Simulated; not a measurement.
# BaAs: convergence with ecutrho ratio

Input of the first run (ecutrho ratio 4); the others differ in this setting and in those tied to it:

input.yaml

```yaml
crystal:
  lattice:
    - [4.02458559, 0.0, 0.0]
    - [0.0, 4.02458559, 0.0]
    - [0.0, 0.0, 4.02458559]
  atoms:
    - { symbol: Ba, position: [0.010653, 0.012259, 0.003175] }
    - { symbol: As, position: [0.498284, 0.496058, 0.490965] }
hamiltonian:
  xc: pbe
  pseudopotentials: { kind: nc }
kpoints:
  mp_grid: { grid: [5, 5, 5] }
scf:
  occupations: { method: cold, width: 0.05 }
output:
  forces: true
  stress: true
  eigenvalues: true
basis:
  ecutrho_ratio: 4
```

Potentials or basis: NC.

Launch:

```bash
$ dft run input.yaml --threads 2 --pin off --max-ram 5632MiB --backend cpu --events-out ev --progress --plain --runs-dir out
```

The cell isn't the ideal one: atoms moved at random, drawn with an rms of 0.05 Å.

The cell was built by a generator and needn't be a form met in nature.

Hardware: 2 threads of Arm Neoverse V2 (shared host).

```tsv
ecutrho ratio	energy less the tightest run, at zero smearing (meV/atom)	SCF cycles	CPU time (s)	peak memory (GiB)
4	0.00	7	23	0.45
5	0.00	7	24	0.47
6	0.00	7	24	0.52
8	0.00	7	24	0.56
10	0.00	7	24	0.62
12	0.00	7	25	0.73
```

Against the tightest run, the energy stays within 1 meV/atom from 4 on. The tightest run that finished is the yardstick and may itself not be fully converged.

Spin-orbit coupling is left out, which matters for the levels of Ba.
